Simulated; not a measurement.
**5 guesses for Be3Te2Se and where they end**

The calculation used DFT PBE, scalar-relativistic, plane waves, PAW. All cells share a 420 eV cutoff and Γ-centred k meshes spaced about 0.3 Å⁻¹ or finer (0.25 for metals, 2π included). No spin polarisation in the final relaxations.

Each guess was relaxed in cell and atoms at zero pressure, within the symmetry of its start. Temperature and zero-point effects are left out. Coordination counts Se or Te atoms around Be (for each partner element, those within 1.25 times its shortest distance or 1.15 times the sum of covalent radii, where it is the nearest in units of that sum or under 1.3).

```tsv
guess	made from	start group	V start (Å³/atom)	end group	V end (Å³/atom)	coordination at the end	gap on mesh (eV)	E over the lowest end (meV/atom)
1	a cell proposed by chemical analogy	Imm2	18.9	Imm2	20.8	Be 4	1.95	0
2	a cell proposed by chemical analogy	P6_3mc	18.9	P6_3mc	20.9	Be 4	2.05	19
3	a cell proposed by chemical analogy	P3m1	18.9	?	?	?	?	?
4	a cell proposed by chemical analogy	Cmc2_1	18.9	Cmc2_1	20.8	Be 4	2.50	1
5	a cell proposed by chemical analogy	I-4m2	18.9	I-4m2	20.9	Be 4	2.04	7
```

Guess 3 as it starts:

```cif
data_structure
_symmetry_space_group_name_H-M 'P 1'
_symmetry_Int_Tables_number 1
_cell_length_a 3.7670
_cell_length_b 3.7670
_cell_length_c 9.2270
_cell_angle_alpha 90.000
_cell_angle_beta 90.000
_cell_angle_gamma 120.000
_cell_volume 113.39
loop_
_atom_site_label
_atom_site_type_symbol
_atom_site_fract_x
_atom_site_fract_y
_atom_site_fract_z
_atom_site_occupancy
Be1 Be 0.33333 0.66667 0.58333 1
Be2 Be 0.00000 0.00000 0.25000 1
Be3 Be 0.66667 0.33333 0.91667 1
Te1 Te 0.33333 0.66667 0.33333 1
Te2 Te 0.66667 0.33333 0.66667 1
Se1 Se 0.00000 0.00000 0.00000 1
```

**Question.** Fill in the missing row: what does this guess relax into, and where does it rank?

**Answer.** It ends in Te and Se ordered on zinc blende sites, space group P3m1 (No. 156), with a = 3.899 Å, c = 9.536 Å, 20.9 Å³/atom and a gap of 1.88 eV; its coordination is Be 4. It lies 13 meV/atom over the lowest end, above guess 5 and below guess 2. Counting Se or Te atoms around Be, this end and the lowest (guess 1) both have Be 4.

```cif
data_structure
_symmetry_space_group_name_H-M 'P 1'
_symmetry_Int_Tables_number 1
_cell_length_a 3.8995
_cell_length_b 3.8995
_cell_length_c 9.5359
_cell_angle_alpha 90.000
_cell_angle_beta 90.000
_cell_angle_gamma 120.000
_cell_volume 125.57
loop_
_atom_site_label
_atom_site_type_symbol
_atom_site_fract_x
_atom_site_fract_y
_atom_site_fract_z
_atom_site_occupancy
Be1 Be 0.33333 0.66667 0.58304 1
Be2 Be 0.00000 0.00000 0.23562 1
Be3 Be 0.66667 0.33333 0.93048 1
Te1 Te 0.33333 0.66667 0.32701 1
Te2 Te 0.66667 0.33333 0.67311 1
Se1 Se 0.00000 0.00000 0.00075 1
```

Formation energies are uncorrected and refer to the elements' standard structures at the same level.

**Question.** Is the lowest end bound against the elements?

**Answer.** Yes: its formation energy is −0.482 eV/atom. A negative formation energy is needed for stability but isn't enough: competing phases decide.

Spin–orbit coupling, which can matter for Te, is left out. Kohn–Sham gaps at this level usually fall short of measured ones. The missing spin–orbit coupling can work the other way here. The reference forms of Se and Te are held partly by dispersion forces, which this level lacks. With atoms moved at random, Imm2, Cmc2_1 and I-4m2 came back. Without a clear test, and held by symmetry: P3m1 and P6_3mc. A lower structure may well exist outside this small set. Some candidate types were left out of the draw beforehand, so a known form may be missing.

Timing: 10 of the runs behind this (PBE cell relaxation; inputs of 6 to 12 atoms) took 8.2 s to 2.1 min of wall time each (median 36 s), on one thread of Intel Xeon 6975P-C (Granite Rapids). Launch command: `dft run input.yaml --threads 1 --pin off --max-ram 2560MiB --backend cpu --events-out ev --progress --plain --runs-dir out`. The hosts were shared, so the times are rough. The program was a development build.
